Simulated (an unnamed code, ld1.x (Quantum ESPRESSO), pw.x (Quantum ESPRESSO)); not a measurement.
# titanium: does the TM potential hold in the solid?

ld1.x (Quantum ESPRESSO) 7.5 input, shortened:

```
&input
   title='Ti', zed=22., rel=1, dft='PW', iswitch=3,
   config='[Ar] 3d2 4s2 4p0'
 /
 &inputp
   pseudotype=2, tm=.true., lloc=-1, rcloc=2.10,
   nlcc=.true., rcore=0.70
 /
3
4S  1  0   2.00   0.00  2.15  2.15  0.0
4P  2  1   0.00   0.00  2.80  2.80  0.0
3D  3  2   2.00   0.00  1.65  1.65  0.0
 &test
   configts(1)='3d2 4s2 4p0'
 /
```

Atomic tests: cutoffs needed: 70 Ry and 80 Ry (the cutoffs (Ry, on a coarse ladder) from which the occupation-weighted sum of valence levels, in a spherical-Bessel basis at the reference potential, stays within 10 and 1 mRy of its value at 400 Ry); ghost test: ghost state, extra bound levels that the all-electron valence spectrum of the same l lacks: s at -3.9 eV; a true bound ghost makes a file unfit for plane-wave use (spherical-Bessel basis up to 400 Ry, 20 bohr box); configuration tests: 5 of 9 tests not solved or not reliable.

Crystal test: fcc Ti in pw.x 7.5, no spin, 14³ k-points, Fermi–Dirac smearing 0.01 Ry, cutoffs 100/400 Ry. The lattice is a test structure that the element need not adopt, and mesh and smearing are coarse.

pw.x input:

```
&control
  calculation='scf', prefix='x', pseudo_dir='./', outdir='./tmp', tstress=.true., disk_io='low'
/
&system
  ibrav=0, nat=1, ntyp=1, ecutwfc=100, ecutrho=400, nbnd=9,
  occupations='smearing', smearing='fd', degauss=0.01
/
&electrons
  conv_thr=1e-09, mixing_beta=0.4, electron_maxstep=70
/
ATOMIC_SPECIES
Ti 1.0 Ti.UPF
CELL_PARAMETERS angstrom
  0.00000000 2.00365996 2.00365996
  2.00365996 0.00000000 2.00365996
  2.00365996 2.00365996 0.00000000
ATOMIC_POSITIONS crystal
Ti 0.0000 0.0000 0.0000
K_POINTS automatic
14 14 14 0 0 0
```

```bash
pw.x < Ti.scf.in > Ti.scf.out
```

Question: How does the run end?

Answer: It converges; the pressure is -4.14 GPa against 0.06 GPa from all-electron LAPW. The largest radius (2.80 bohr) exceeds half the bond length (2.68 bohr), so the spheres overlap, which is one possible source of error among others. This is a poor potential for the solid. Note: ghost state, extra bound levels that the all-electron valence spectrum of the same l lacks: s at -3.9 eV. A true bound ghost makes a file unfit for plane-wave use. Atomic configuration tests: 5 of 9 tests not solved or not reliable. The logarithmic derivative shows an extra or strongly shifted pseudo pole above the reference energy (s near -0.29 Ry). The log shows:

```
     lattice parameter (alat)  =       5.3547  a.u.
     unit-cell volume          =     108.5672 (a.u.)^3
     number of electrons       =         4.00
     number of Kohn-Sham states=            9
     kinetic-energy cutoff     =     100.0000  Ry
     charge density cutoff     =     400.0000  Ry
     scf convergence threshold =      1.0E-09
     Exchange-correlation= PW
     number of k points=   104  Fermi-Dirac smearing, width (Ry)=  0.0100
     iteration #  1     ecut=   100.00 Ry     beta= 0.40
     total energy              =     -20.20924910 Ry
     estimated scf accuracy    <       0.04022972 Ry
     iteration #  2     ecut=   100.00 Ry     beta= 0.40
     total energy              =     -20.21422761 Ry
     estimated scf accuracy    <       0.00138762 Ry
     iteration #  3     ecut=   100.00 Ry     beta= 0.40
     total energy              =     -20.21461954 Ry
     estimated scf accuracy    <       0.00010810 Ry
     iteration #  4     ecut=   100.00 Ry     beta= 0.40
     total energy              =     -20.21462372 Ry
     estimated scf accuracy    <       0.00003729 Ry
     iteration #  5     ecut=   100.00 Ry     beta= 0.40
     total energy              =     -20.21463277 Ry
     estimated scf accuracy    <       0.00000077 Ry
     iteration #  6     ecut=   100.00 Ry     beta= 0.40
     total energy              =     -20.21463307 Ry
     estimated scf accuracy    <       0.00000007 Ry
     iteration #  7     ecut=   100.00 Ry     beta= 0.40
     the Fermi energy is     8.4931 ev
!    total energy              =     -20.21463309 Ry
     estimated scf accuracy    <          6.6E-10 Ry
     smearing contrib. (-TS)   =      -0.00714156 Ry
     The total energy is F=E-TS. E is the sum of the following terms:
     one-electron contribution =       6.00462433 Ry
     hartree contribution      =       0.23495496 Ry
     xc contribution           =     -16.75997990 Ry
     ewald contribution        =      -9.68709092 Ry
     convergence has been achieved in   7 iterations
          total   stress  (Ry/bohr**3)                   (kbar)     P=      -41.42
```

Time and hardware: one of the runs behind this took 2.6 s (wall time) on one thread of Arm Neoverse V1. The machine was shared, so the time is rough.
